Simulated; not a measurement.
Zone-centre phonons of HfGe at 6 GPa: input and output

Method: DFT PBE, scalar-relativistic, plane waves, PAW.

It can be run as:
```bash
dft run input.yaml --threads 1 --pin off --backend cpu --events-out ev --progress --plain --runs-dir out  # memory cap (--max-ram) not shown
```

Input (bare energies are in eV):
```yaml
crystal:
  lattice:
    - [0.0, 2.9720941035, 2.9720941035]
    - [2.9720941035, 0.0, 2.9720941035]
    - [2.9720941035, 2.9720941035, 0.0]
  atoms:
    - { symbol: Hf, position: [0.0, 0.0, 0.0] }
    - { symbol: Ge, position: [0.25, 0.25, 0.25] }
basis:
  ecutwfc: 420
kpoints:
  mp_grid: { grid: [10, 10, 10] }
hamiltonian:
  xc: pbe
scf:
  occupations: { method: gaussian, width: 0.01 }
output:
  eigenvalues: true
phonons:
  method: dfpt
  eigenvectors: true
```

The end of the output:
```
--- Phonons (Γ-DFPT): 2 representative perturbations + reference, on 102 of 1000 k-points (Σ response iterations 6) ---
  k mesh reduced under 8 symmetry operations, with k and −k counted as one. Each operation leaves every solved displacement unchanged or reverses it
  ASR residual: 3.570e-5 → 0.000e0 eV/Å²; symmetrization residual: 3.704e-6 eV/Å²
  ASR residual per site (eV/Å²): 1.26e-6 3.57e-5
  Γ frequencies (cm⁻¹): 0.00 0.00 0.00 216.87 216.87 216.87
  non-analytic LO–TO correction: not included (Born effective charges unavailable; polar crystals: no LO–TO splitting at Γ)
```

The cell was built by swapping an element in a database structure (itself possibly hypothetical) and relaxing; it need not be the stable form of this composition. Spin–orbit coupling is left out, which matters for heavy elements. The bands were filled as in an insulator; under compression the gap may have closed between mesh points.

Timing: the PBE phonon run behind this took 31 s of wall time on one thread (processor not recorded). The program was a development build.
